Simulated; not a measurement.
# YbSn (101): surface energy and levels, part 3 of 3

This session takes YbSn and sets out to relax the bulk, then cut the (101) surface, relax it and get its surface energy and levels.

DFT PBE, scalar-relativistic, plane waves, PAW. The steps go on from the part before.

**8. All atoms of the slab relaxed**

input.yaml

```yaml
crystal:
  lattice:
    - [3.475811175, 0.0, 0.0]
    - [0.0, 5.6673890986, 0.0]
    - [0.0, 0.0, 23.2361068888]
  atoms:
    - { symbol: Yb, position: [0.0, 0.3761372018, 0.3227735195] }
    - { symbol: Sn, position: [0.5, 0.8761372018, 0.3227735195] }
    - { symbol: Yb, position: [0.0, 0.7522744037, 0.4409245065] }
    - { symbol: Sn, position: [0.5, 0.2522744037, 0.4409245065] }
    - { symbol: Yb, position: [0.0, 0.1284116055, 0.5590754935] }
    - { symbol: Sn, position: [0.5, 0.6284116055, 0.5590754935] }
    - { symbol: Yb, position: [0.0, 0.5045488074, 0.6772264805] }
    - { symbol: Sn, position: [0.5, 0.0045488074, 0.6772264805] }
basis:
  ecutwfc: 420
kpoints:
  mp_grid: { grid: [10, 6, 1] }
hamiltonian:
  xc: pbe
scf:
  occupations: { method: gaussian, width: 0.1 }
output:
  forces: true
  eigenvalues: true
  write_density: true
  write_potential: true
  elf: true
  volumetric_format: npy
relax:
  adjacent_minimum: "off"
  f_tol: 0.02
  max_steps: 60
efield:
  axis: 3
  dipole_correction: true
  ramp_width: 0.04
```

The run is started by

```console
$ dft run input.yaml --threads 2 --pin off --max-ram 5632MiB --backend cpu --events-out ev --progress --plain --runs-dir out
```

What it wrote:

```text
Warning: RAYON_NUM_THREADS=2 ignored (pool sized by the plan → 2); use --threads N
Engine: dft, x86_64-unknown-linux-gnu
Pseudopotentials: kind: paw
Pseudopotential: Yb, paw, valence charge 24, recommended cutoff 420 eV (normal), Yb.paw
Pseudopotential: Sn, paw, valence charge 14, recommended cutoff 420 eV (normal), Sn.paw
Functional definition: PBE
  parameter kappa = 0.804
  parameter beta = 0.06672455060314922
  exchange = pbe_x(kappa = kappa, mu = beta*pi^2/3)
  correlation = pbe_c(beta = beta)
Crystal: 8 atoms, lattice volume = 457.723 Å³
Basis set: ecut = 420 eV, 8925 PW (Γ), exchange–correlation on 48×80×320 points (8 copies of the dense FFT grid, shifted against one another)
Bands: 92, of which v1, the nominal top of the filled ones, is band 76 counted from 1 (75 counted from 0)
Symmetry: 2 space group operations
k-points: 24 of 60 (time reversal used)
Non-local potential: Yb, projectors of the file, l = 0: 3, l = 1: 2, l = 2: 2, l = 3: 3
Non-local potential: Sn, projectors of the file, l = 0: 2, l = 1: 2, l = 2: 2, l = 3: 2
PAW form: soft (Blöchl's): semilocal exchange-correlation on the pseudo side does not see the compensation charge
PAW one-centre angular grid: Yb, 590 points (default); XC on 64 Gauss nodes
PAW one-centre angular grid: Sn, 590 points (default); XC on 64 Gauss nodes
Initial density: superposition of atomic densities (neutral atoms: chi_scale 0, normalization atom), corrected by the library's trained network
Initial wavefunctions: pseudopotential atomic-orbital guess
Functional: x = pbe(κ = 0.804, μ = 0.2195149727645171), c = pbe(β = 0.06672455060314922)
SCF iter   1: F=—  HF=-79280.343237 eV  |F-HF|=—  |Δ(HF+E_count)|=         —  Δρ=7.70e-3  dr2=2.82e-1  ethr=1.77e-3  p=0.000 e·Å  D=7.96e-14 V/Å  ΔV_dip=-0.00 eV  dr2_dipole=5.44e-9  V_vac-E_F(+/−)=3.77/3.77 eV  ⟨swp⟩=7.1  Hψ=9319  notcnv=0  defer=13
efield: sawtooth ramp at fractional position 0.9800 (placed from the atoms, in the widest stretch of the axis that holds none; the zero of the levels goes with the place), width 0.0400; the density the first Hamiltonian is built on has a dipole p = 0.000 e·Å; the dipole correction subtracts the counter field D = 7.96e-14 V/Å, which shifts the + side's vacuum level by -0.00 eV against the − side's; the planar-averaged density in the ramp window peaks in size at 1.7e-5 e/Å³
preconditioner: auto → LDOS  [metal: Δε(μ)=0.034 eV  Ē_g=12.971 eV  σ=0.100 eV  W_gap=0.19  n_scr=94 (ndim 8)  ℏωp=20.8 eV  f_vac=0.485  D(μ)=5.25/eV (n_scr^D=24)  β→1.0]
SCF iter   2: F=—  HF=-79280.461676 eV  |F-HF|=—  |Δ(HF+E_count)|=   1.18e-1  Δρ=2.99e-2  dr2=4.30e0  ethr=1.85e-4  p=-0.000 e·Å  D=-2.10e-5 V/Å  ΔV_dip=0.00 eV  dr2_dipole=6.19e-5  V_vac-E_F(+/−)=3.44/3.44 eV  ⟨swp⟩=3.0  Hψ=4656  notcnv=0  defer=214  recentre
SCF iter   3: F=—  HF=-79280.332377 eV  |F-HF|=—  |Δ(HF+E_count)|=   1.29e-1  Δρ=6.58e-3  dr2=2.08e-1  ethr=1.85e-4  p=-0.000 e·Å  D=-7.58e-7 V/Å  ΔV_dip=0.00 eV  dr2_dipole=2.25e-9  V_vac-E_F(+/−)=3.74/3.74 eV  ⟨swp⟩=2.4  Hψ=4010  notcnv=0  defer=214
SCF iter   4: F=—  HF=-79280.314961 eV  |F-HF|=—  |Δ(HF+E_count)|=   1.74e-2  Δρ=4.35e-3  dr2=9.54e-2  ethr=1.37e-4  p=-0.000 e·Å  D=-1.30e-6 V/Å  ΔV_dip=0.00 eV  dr2_dipole=6.45e-7  V_vac-E_F(+/−)=3.71/3.71 eV  ⟨swp⟩=1.0  Hψ=2544  notcnv=0  defer=52
SCF iter   5: F=—  HF=-79280.307023 eV  |F-HF|=—  |Δ(HF+E_count)|=   7.94e-3  Δρ=2.80e-3  dr2=5.23e-2  ethr=6.28e-5  p=-0.000 e·Å  D=-2.23e-6 V/Å  ΔV_dip=0.00 eV  dr2_dipole=3.67e-7  V_vac-E_F(+/−)=3.66/3.66 eV  ⟨swp⟩=1.0  Hψ=1994  notcnv=0  defer=52
SCF iter   6: F=—  HF=-79280.304748 eV  |F-HF|=—  |Δ(HF+E_count)|=   2.28e-3  Δρ=1.21e-3  dr2=1.10e-2  ethr=3.44e-5  p=-0.000 e·Å  D=-2.11e-6 V/Å  ΔV_dip=0.00 eV  dr2_dipole=1.04e-6  V_vac-E_F(+/−)=3.66/3.66 eV  ⟨swp⟩=2.0  Hψ=2037  notcnv=0  defer=52
SCF iter   7: F=—  HF=-79280.304921 eV  |F-HF|=—  |Δ(HF+E_count)|=   1.72e-4  Δρ=1.43e-3  dr2=8.86e-3  ethr=7.24e-6  p=0.000 e·Å  D=2.07e-7 V/Å  ΔV_dip=-0.00 eV  dr2_dipole=1.44e-8  V_vac-E_F(+/−)=3.63/3.63 eV  ⟨swp⟩=2.0  Hψ=3513  notcnv=0  defer=52
SCF iter   8: F=—  HF=-79280.304232 eV  |F-HF|=—  |Δ(HF+E_count)|=   6.88e-4  Δρ=6.57e-4  dr2=1.86e-3  ethr=5.83e-6  p=0.000 e·Å  D=9.41e-7 V/Å  ΔV_dip=-0.00 eV  dr2_dipole=2.47e-7  V_vac-E_F(+/−)=3.64/3.64 eV  ⟨swp⟩=1.2  Hψ=2004  notcnv=0  defer=52
SCF iter   9: F=—  HF=-79280.304087 eV  |F-HF|=—  |Δ(HF+E_count)|=   1.45e-4  Δρ=1.86e-4  dr2=1.36e-4  ethr=1.22e-6  p=0.000 e·Å  D=1.03e-6 V/Å  ΔV_dip=-0.00 eV  dr2_dipole=5.84e-8  V_vac-E_F(+/−)=3.64/3.64 eV  ⟨swp⟩=1.4  Hψ=2013  notcnv=0  defer=52
SCF iter  10: F=—  HF=-79280.304087 eV  |F-HF|=—  |Δ(HF+E_count)|=   5.63e-7  Δρ=7.39e-5  dr2=2.87e-5  ethr=8.95e-8  p=0.000 e·Å  D=1.17e-6 V/Å  ΔV_dip=-0.00 eV  dr2_dipole=2.02e-7  V_vac-E_F(+/−)=3.64/3.64 eV  ⟨swp⟩=2.0  Hψ=3375  notcnv=0  defer=52
SCF iter  11: F=—  HF=-79280.304091 eV  |F-HF|=—  |Δ(HF+E_count)|=   4.90e-6  Δρ=7.95e-5  dr2=3.43e-5  ethr=1.89e-8  p=0.000 e·Å  D=3.95e-7 V/Å  ΔV_dip=-0.00 eV  dr2_dipole=3.11e-7  V_vac-E_F(+/−)=3.65/3.65 eV  ⟨swp⟩=2.5  Hψ=3335  notcnv=0  defer=52
SCF iter  12: F=—  HF=-79280.304090 eV  |F-HF|=—  |Δ(HF+E_count)|=   1.23e-6  Δρ=4.18e-5  dr2=1.07e-5  ethr=1.89e-8  p=0.000 e·Å  D=7.13e-7 V/Å  ΔV_dip=-0.00 eV  dr2_dipole=3.13e-7  V_vac-E_F(+/−)=3.64/3.64 eV  ⟨swp⟩=1.0  Hψ=1994  notcnv=0  defer=52
iter 13 did not close the SCF: its close was put off until two iterations running show no level that it waits for move by more than its bar (scf_convergence_deferred on its scf_iter line)
SCF iter  13: F=-79280.304087 eV  HF=-79280.304090 eV  |F-HF|=2.61e-6  |Δ(HF+E_count)|=   5.33e-7  Δρ=1.50e-5  dr2=1.52e-6  ethr=6.58e-9  p=0.000 e·Å  D=4.76e-7 V/Å  ΔV_dip=-0.00 eV  dr2_dipole=5.46e-9  V_vac-E_F(+/−)=3.64/3.64 eV  ⟨swp⟩=19.9  Hψ=25311  notcnv=0
iter 14 did not close the SCF: its close was put off until two iterations running show no level that it waits for move by more than its bar (scf_convergence_deferred on its scf_iter line)
SCF iter  14: F=-79280.304089 eV  HF=-79280.304090 eV  |F-HF|=7.25e-7  |Δ(HF+E_count)|=   1.36e-7  Δρ=1.06e-5  dr2=6.50e-7  ethr=9.99e-10  p=0.000 e·Å  D=4.04e-7 V/Å  ΔV_dip=-0.00 eV  dr2_dipole=6.22e-9  V_vac-E_F(+/−)=3.64/3.64 eV  ⟨swp⟩=11.8  Hψ=20352  notcnv=0
SCF iter  15: F=-79280.304090 eV  HF=-79280.304090 eV  |F-HF|=1.67e-7  |Δ(HF+E_count)|=   1.57e-8  Δρ=5.71e-6  dr2=1.78e-7  ethr=4.28e-10  p=0.000 e·Å  D=2.76e-7 V/Å  ΔV_dip=-0.00 eV  dr2_dipole=6.87e-9  V_vac-E_F(+/−)=3.64/3.64 eV  ⟨swp⟩=10.0  Hψ=18260  notcnv=0
SCF 1 converged in 15 iterations: F = -79280.304090 eV  dr2 = 1.78e-7
relax step   1: F+E_penalty+E_count = -79280.30408968 eV  Δ(F+E_penalty+E_count) = +0.000e0 eV  max|allowed force component| = 1.912e-1 eV/Å  Δτ_max = 0.0000 Å  (15 SCF iters, dr2 threshold 1.00e-5 eV, accepted)
[... 17 lines left out ...]
relax step   2: F+E_penalty+E_count = -79280.32195303 eV  Δ(F+E_penalty+E_count) = -1.786e-2 eV  max|allowed force component| = 7.250e-2 eV/Å  Δτ_max = 0.0610 Å  (10 SCF iters, dr2 threshold 2.28e-6 eV, accepted)
[... 14 lines left out ...]
relax step   3: F+E_penalty+E_count = -79280.32336183 eV  Δ(F+E_penalty+E_count) = -1.409e-3 eV  max|allowed force component| = 1.759e-2 eV/Å  Δτ_max = 0.0147 Å  (11 SCF iters, accepted)
WARN: The output density's exchange-correlation potential varies sharply where the density is thin. Do not read a vacuum level from v_tot or v_xc, or from such a field of the output density. On a cell that repeats whose density bears no net charge and no dipole along the vacuum's axis use v_es (v_loc + v_h of the components); under efield.dipole_correction with no amplitude use v_es + v_field, which holds any external_charges[].barrier, or the levels of the report's work_function block, which leave it out; under a non-zero efield.amplitude the vacuum is tilted and has no level; on a cell that repeats and bears such a dipole with no correction it is tilted too, and efield.dipole_correction with no amplitude gives each side of its ramp a level where efield: is served; in a cell that repeats whose density bears a net charge (total_charge, or a fill off its count) it is curved and has none; of a slab under crystal.periodic whose density bears no net charge use v_es, which has a level on each side, short of where the two are joined; of another it falls or rises all the way out and has none; of a slab beside external_charges read slab_vacuum_level instead, which it has where they leave it neutral. The grid or the basis barely resolves most such structure, and the values can differ between equally converged runs; as a rule a tighter scf.convergence.dr2_threshold does not remove it. Where the density itself ripples (under the LDA too) a higher basis.ecutwfc lessens it. The files hold the spikes' plane waves up to the density's cutoff. Files: v_tot_of_output_density and the like, and their columns of v_z.tsv (output.write_potential); v_xc_of_output_density and the like, and their columns of v_comp_z.tsv (output.write_potential_components). Measured: with its Gaussian average of σ = 0.25 Å subtracted twice, the exchange-correlation potential is over 0.1 eV at 2052 of the grid points where the equally averaged density (valence and model cores) is under 1e-3 e/Å³, and 1.02 eV at the most among them, at an averaged density of 1.6e-7 e/Å³. The input density's (outcome.potential() and, of a run that writes arrays, v_tot and v_xc) is over 0.1 eV, so measured, at 2 points of its own thin density, 0.116 eV at the most. See output.write_potential in the manual, Limitations
SCF converged after 11 iterations
Free energy (F): -79280.323362 eV
Harris-Foulkes:  -79280.323362 eV  (|F-HF|=5.09e-9)
Internal energy: -79280.290683 eV  (E = F + TS)
E sigma→0 (E₀):  -79280.307023 eV
Entropy (-TS):   -0.032679 eV (-4.085 meV/atom)
Fermi energy:    4.108737 eV
Dipole field:    D = -0.000003 V/Å  (p = -0.000008 e·Å, saw-weighted, corrected)
Work function:   Φ+ = 3.6593 eV   Φ− = 3.6592 eV
Levels:          The Fermi level and band energies are counted from a zero that moves with the ramp; work functions are not
--- Per-component energies (eV) ---
  E_band       = -1303.821585
  E_kinetic    = 2169.417602
  E_local      = -146503.038162  (includes V_loc(G=0)·N_el)
  E_nonlocal   = 2066.156956
  E_hartree    = 71558.741797
  E_xc         = -2184.561666
  E_vxc        = -1199.453876  (∫ρ·V_xc dr)
  E_paw        = -45961.240376  (= ΣΔE_a)
  E_vpaw       = -954.389970  (= ΣTr[D̂ρ^β])
  E_aug_tail   = 0.000009  (compensation charges beyond the density's cutoff)
  E_efield     = 0.000000  (sawtooth field / dipole correction)
  E_vefield    = 0.000000  (∫n·V_field dr)
  E_ewald      = 39574.233157
  E_smearing   = -0.032679  (= −TS)
  E_closure    = -0.000000  (closes the sum)
  Σ components = -79280.323362   (vs F -79280.323362, Δ=0.00e0)
--- Forces (eV/Å), atoms counted from 1 ---
  atom   1  Yb     0.00000000     0.00392691     0.00280677
  atom   2  Sn     0.00000000    -0.00117014     0.00451417
  atom   3  Yb     0.00000000    -0.00141931    -0.00058791
  atom   4  Sn     0.00000000    -0.01759330    -0.00173450
  atom   5  Yb     0.00000000     0.00141951     0.00059083
  atom   6  Sn     0.00000000     0.01759287     0.00173699
  atom   7  Yb     0.00000000    -0.00392553    -0.00280929
  atom   8  Sn     0.00000000     0.00116876    -0.00451660
  max |Σ_I F_I| component: 4.62e-7 eV/Å
--- Band table (eV; the first three rows and the last of 24) ---
  k-point 0: bands = ["-47.4732", "-47.4732", "-47.3801", "-47.3726", "-19.9866", "-19.9581", "-19.8755", "-19.8484", "-19.7989", "-19.7340", "-19.7275", "-19.7085", "-19.7084", "-19.6728", "-19.6068", "-19.5890", "-17.0152", "-16.9843", "-16.9559", "-16.9395", "-16.9151", "-16.8939", "-16.8866", "-16.8860", "-16.8849", "-16.8570", "-16.8153", "-16.8129", "-16.7575", "-16.7574", "-16.7070", "-16.7066", "-16.7056", "-16.7055", "-16.6853", "-16.6849", "-4.9688", "-4.2249", "-3.3808", "-2.9128", "1.4032", "1.7248", "1.7406", "2.3231", "2.6510", "2.8531", "3.2862", "3.6681", "3.6978", "3.7035", "3.7067", "3.7070", "3.7178", "3.7240", "3.7307", "3.7385", "3.7466", "3.7466", "3.7538", "3.7552", "3.7672", "3.7710", "3.7790", "3.7842", "3.7909", "3.7936", "3.8022", "3.8029", "3.8113", "3.8178", "3.8189", "3.8307", "3.8342", "3.8522", "3.8541", "4.3457", "4.3787", "4.8247", "5.1225", "5.3828", "5.4378", "6.2315", "6.3570", "7.2503", "7.3201", "7.6554", "7.7622", "7.8869", "7.9439", "8.2281", "8.3794", "8.3818"]
[... 3 lines left out ...]
--- Relaxed structure (3 steps of the walk, 3 accepted, 0 SCFs on fresh bases) ---
  F+E_penalty+E_count = -79280.32336183 eV   max|allowed force component| = 1.759e-2 eV/Å
  atoms:
    - { symbol: Yb, position: [0.0, 0.3733860282532864, 0.32304055630163303] }
    - { symbol: Sn, position: [0.5, 0.8823962983296068, 0.32118669461731614] }
    - { symbol: Yb, position: [0.0, 0.7490694300380364, 0.44204095979848573] }
    - { symbol: Sn, position: [0.5, 0.25078083532505596, 0.44088635104903756] }
    - { symbol: Yb, position: [0.0, 0.13161652051808556, 0.5579590095508483] }
    - { symbol: Sn, position: [0.5, 0.6299051355976268, 0.5591136278181859] }
    - { symbol: Yb, position: [0.0, 0.5072999516173416, 0.6769594682126012] }
    - { symbol: Sn, position: [0.5, -0.0017101628790396248, 0.6788133326518921] }
```

Wall time 1.8 min (2 threads of AMD EPYC 9R45 (Zen 5), shared host); peak memory 1.3 GiB.

Relaxation path:

```csv
step,E - E(step 1) (eV/cell),largest force component (eV/Å)
1,0.0000,0.1912
2,-0.0179,0.0725
3,-0.0193,0.0176
```

Step 1 is the start.

Read from this run: work function 3.66 eV.

Plane-averaged electrostatic potential energy of an electron across the slab, counted from the Fermi level:

(z (Å), V (eV)): (1.74, 3.66), (2.03, 3.66), (2.61, 3.66), (2.90, 3.66), (3.49, 3.65), (3.78, 3.65), (4.07, 3.64), (4.65, 3.58), (4.94, 3.51), (5.23, 3.37), (5.81, 2.61), (6.10, 1.69), (6.68, -3.62), (6.97, -6.85), (7.26, -8.24), (7.84, -8.24), (8.13, -5.85), (8.71, 0.39), (9.00, 0.48), (9.29, -1.54), (9.88, -7.83), (10.17, -8.65), (10.75, -7.46), (11.04, -4.13), (11.33, -0.62), (11.91, -0.62), (12.20, -4.13), (12.49, -7.46), (13.07, -8.65), (13.36, -7.83), (13.94, -1.54), (14.23, 0.48), (14.52, 0.39), (15.10, -5.85), (15.39, -8.24), (15.97, -8.24), (16.27, -6.85), (16.56, -3.62), (17.14, 1.69), (17.43, 2.61), (18.01, 3.37), (18.30, 3.51), (18.59, 3.58), (19.17, 3.64), (19.46, 3.65), (19.75, 3.65), (20.33, 3.66), (20.62, 3.66), (21.20, 3.66), (21.49, 3.66)

Density in a lattice plane of the grid's cell (edges 3.48 and 5.67 Å, at 0.321 of the third edge), which holds Yb and Sn.

Values in e/Å³, 12 rows by 8 columns:
```
 0.13  0.21  0.85  5.56 12.81  5.56  0.85  0.21
 0.13  0.21  0.78  4.76 10.79  4.76  0.78  0.21
 0.11  0.15  0.34  0.95  1.66  0.95  0.34  0.15
 0.10  0.12  0.17  0.25  0.30  0.25  0.17  0.12
 0.24  0.19  0.14  0.13  0.14  0.13  0.14  0.19
 3.58  1.68  0.35  0.12  0.09  0.12  0.35  1.68
28.18 11.03  1.15  0.15  0.08  0.15  1.15 11.03
29.09 11.37  1.17  0.15  0.09  0.15  1.17 11.37
 3.91  1.81  0.37  0.13  0.11  0.13  0.37  1.81
 0.26  0.20  0.15  0.16  0.17  0.16  0.15  0.20
 0.10  0.12  0.19  0.31  0.38  0.31  0.19  0.12
 0.11  0.16  0.39  1.25  2.31  1.25  0.39  0.16
```
Columns run along the first of these edges and rows up along the second, over one cell in 8 and 12 even steps from the bottom left corner. Atoms in the plane (fractional): Yb at (0.00, 0.37), Sn at (0.50, 0.88).

ELF in the same plane.

Ten even steps from ' ' (0.00) to '@' (0.80):
```
========--::      ::--======
======----..      ..----====
======----..      ..----====
========--::..  ..::--======
====++======------======++==
----++**++++======++++**++--
....::==**************==::..
......::--++######++--::....
==--::....::++**++::....::--
%%%%**--....::--::....--**%%
@@@@@@**--..........--**@@@@
%%@@@@%%==..........==%%@@@@
%%@@@@%%==..........==%%@@@@
@@@@@@**--....::....--**@@@@
%%%%**--....--==--....--**%%
====::....--**##**--....::==
......::==**##%%##**==::....
....::==**************==::..
----==++++==========++++==--
====++====--::::::--====++==
```
Columns run along the first of these edges and rows up along the second, over one cell in 14 and 20 even steps from the bottom left corner. Atoms in the plane (fractional): Yb at (0.00, 0.37), Sn at (0.50, 0.88).

Both are smooth fields of the valence electrons: close to the nuclei they are not physical.

Outside the cores ELF peaks at 0.77 outside the outer layer, 1.7 Å from Sn; 0.77 beside Sn, off the lines to its neighbours, 1.6 Å from Sn.

**9. Variant: lower_state_search light**

input.yaml

```yaml
crystal:
  lattice:
    - [3.475811175, 0.0, 0.0]
    - [0.0, 5.6673890986, 0.0]
    - [0.0, 0.0, 23.2361068888]
  atoms:
    - { symbol: Yb, position: [0.0, 0.3733860283, 0.3230405563] }
    - { symbol: Sn, position: [0.5, 0.8823962983, 0.3211866946] }
    - { symbol: Yb, position: [0.0, 0.74906943, 0.4420409598] }
    - { symbol: Sn, position: [0.5, 0.2507808353, 0.440886351] }
    - { symbol: Yb, position: [0.0, 0.1316165205, 0.5579590096] }
    - { symbol: Sn, position: [0.5, 0.6299051356, 0.5591136278] }
    - { symbol: Yb, position: [0.0, 0.5072999516, 0.6769594682] }
    - { symbol: Sn, position: [0.5, -0.0017101629, 0.6788133327] }
basis:
  ecutwfc: 420
kpoints:
  mp_grid: { grid: [10, 6, 1] }
hamiltonian:
  xc: pbe
scf:
  occupations: { method: gaussian, width: 0.1 }
  lower_state_search: light
output:
  forces: true
  eigenvalues: true
efield:
  axis: 3
  dipole_correction: true
  ramp_width: 0.04
```

The run is started by

```console
$ dft run input.yaml --threads 2 --pin off --max-ram 5632MiB --backend cpu --events-out ev --progress --plain --runs-dir out
```

What it wrote, shortened:

```text
Warning: RAYON_NUM_THREADS=2 ignored (pool sized by the plan → 2); use --threads N
[...]
Pseudopotentials: kind: paw
Pseudopotential: Yb, paw, valence charge 24, recommended cutoff 420 eV (normal), Yb.paw
Pseudopotential: Sn, paw, valence charge 14, recommended cutoff 420 eV (normal), Sn.paw
Functional definition: PBE
[...]
Crystal: 8 atoms, lattice volume = 457.723 Å³
[...]
  atom   1  Yb     0.00000000     0.00390629     0.00279660
  atom   2  Sn     0.00000000    -0.00115725     0.00453469
  atom   3  Yb     0.00000000    -0.00142532    -0.00061719
  atom   4  Sn     0.00000000    -0.01759325    -0.00175485
  atom   5  Yb     0.00000000     0.00142282     0.00061749
  atom   6  Sn     0.00000000     0.01759335     0.00175604
  atom   7  Yb     0.00000000    -0.00390754    -0.00281024
  atom   8  Sn     0.00000000     0.00115892    -0.00453519
[...]
--- Band table (eV; the first three rows and the last of 24) ---
[...]
```

Wall time 27 s (2 threads of AMD EPYC 9R45 (Zen 5), shared host); peak memory 1.2 GiB.

| run | ending | energy change | gap (eV) | force (eV/Å) | cycles | time |
| --- | --- | --- | --- | --- | --- | --- |
| step 8 | converged | 0 | 0.00 | 0.02 | - | 1.8 min |
| variant | converged | 0.0 meV/atom | 0.00 | 0.02 | 17 | 27 s |

The changed input (search for lower states) leaves the energy the same to the digits printed.

**10. What the (101) slab gives**

γ = (E_slab − N E_bulk) / (2A); here N = 8 and A = 19.70 Å².

|  | as cut | relaxed |
| --- | --- | --- |
| surface energy, mean of both faces | 0.65 J/m² | 0.64 J/m² |
| work function | 3.64 eV | 3.66 eV |
| dipole along +c (e·Å/cell) | 0.000 | 0.000 |

How the layers moved (bottom to top):

| plane | atoms | spacing to the next, as cut (Å) | relaxed (Å) | change (%) | rumpling (Å) |
| --- | --- | --- | --- | --- | --- |
| 1 | YbSn | 2.745 | 2.773 | +1.0 | 0.043 |
| 2 | YbSn | 2.745 | 2.720 | -0.9 | 0.027 |
| 3 | YbSn | 2.745 | 2.773 | +1.0 | 0.027 |
| 4 | YbSn |  |  |  | 0.043 |

**11. Outcome**

This closing draws on all 3 parts. Changes of volume or cell count from the first structure of part 1.

| quantity | value |
| --- | --- |
| bulk: relaxed cell | a = 3.476 Å, b = 3.476 Å, c = 4.476 Å, α = 90.00°, β = 90.00°, γ = 90.00° |
| bulk: space group (0.01 Å) | P4/mmm (No. 123) |
| bulk: volume | 27.04 Å³/atom |
| surface energy, (101), cut with YbSn on top | 0.64 J/m² |
| work function, (101), cut with YbSn on top | 3.66 eV |

In words: Relaxation left the bulk's volume within 0.5 % of the start. The shape changed too: the edges of the input's cell moved by +0.6, +0.6, -1.2 %. On (101) the top spacing expands by 1.0 %, and relaxation gains 0.008 J/m² a face. The runs treat Yb without spin-orbit coupling.

No U acts on the f shell of Yb. Semilocal functionals then tend to put f levels too near the Fermi level, which can shrink gaps and shift charge.
